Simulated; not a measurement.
All numbers below come from an electronic-structure code, DFT PBE, scalar-relativistic, plane waves, PAW. All cells share a 420 eV cutoff and Γ-centred k meshes spaced at most about 0.3 Å⁻¹ (about 0.25 or finer for metals, 2π included). Collinear spin in cells that started with moments and kept them past the coarse steps, no spin elsewhere.

These are static total energies at zero pressure.

Two forms of LaFe₂O were relaxed alike.

A. (site moments Fe 3.3 (×2) μB)

Space group P6/mmm (No. 191). a = 5.205 Å, b = 5.205 Å, c = 4.392 Å, α = 90.00°, β = 90.00°, γ = 120.00°
```tsv
atom	site	symmetry	x	y	z
La	1b	6/mmm	0.0000	0.0000	0.5000
Fe	2d	-6m2	0.3333	0.6667	0.5000
O	1a	6/mmm	0.0000	0.0000	0.0000
```

B. (site moments La -0.1; Fe 3.0 (×2); O 0.3 μB)

Space group P4/mmm (No. 123). a = 2.851 Å, b = 2.851 Å, c = 7.612 Å, α = 90.00°, β = 90.00°, γ = 90.00°
| atom | site | symmetry | x | y | z |
| --- | --- | --- | --- | --- | --- |
| La | 1a | 4/mmm | 0.0000 | 0.0000 | 0.0000 |
| Fe | 2h | 4mm | 0.5000 | 0.5000 | 0.3408 |
| O | 1b | 4/mmm | 0.0000 | 0.0000 | 0.5000 |

**Question.** Which is lower in energy, and by how much?

**Answer.** B is lower, by 246 meV/atom. A has space group P6/mmm (No. 191), 25.8 Å³/atom and no gap on its mesh; B has space group P4/mmm (No. 123), 15.5 Å³/atom and no gap. Counting Fe or La atoms around O (for each partner element, those within 1.25 times its shortest distance or 1.15 times the sum of covalent radii, where it is the nearest in units of that sum or under 1.3; the shortest distance is added where it exceeds 1.18 times the sum of covalent radii), A has O 2 and B has O 8 from 2.4 Å. The denser one is the lower, and pressure would at first widen the difference. Even the lower one lies +0.16 eV/atom against the reference forms of the elements (uncorrected), so neither is stable at this level. In A, around La lie 2 O at 2.20 Å, 6 Fe at 3.00 Å and 2 La at 4.39 Å; Fe has 3 La at 3.00 Å and 3 Fe at 3.00 Å; O is surrounded by 2 La at 2.20 Å. In B, La is surrounded by 4 La at 2.85 Å, 8 Fe at 3.29 Å, 2 O at 3.81 Å and 4 La at 4.03 Å; Fe has 4 O at 2.35 Å, 1 Fe at 2.42 Å, 4 Fe at 2.85 Å and 4 La at 3.29 Å; O is surrounded by 8 Fe at 2.35 Å and 4 O at 2.85 Å. Both come from invented guesses. A third cell relaxed alike, in P6/mmm, lies 0.61 eV/atom below the lower of the two.

No Hubbard U is applied to the 3d shell of Fe. Another magnetic order may lie lower. Cells relaxed within their symmetry can be saddle points.

Time and hardware: 3 of the runs behind this (PBE cell relaxation; inputs of 4 atoms) took 3.5 to 4.4 min of wall time each, on one thread of Arm Neoverse V1. Launch command: `dft run input.yaml --threads 1 --pin off --max-ram 2560MiB --backend cpu --events-out ev --progress --plain --runs-dir out`. The hosts were shared, so the times are rough. The program was a development build.
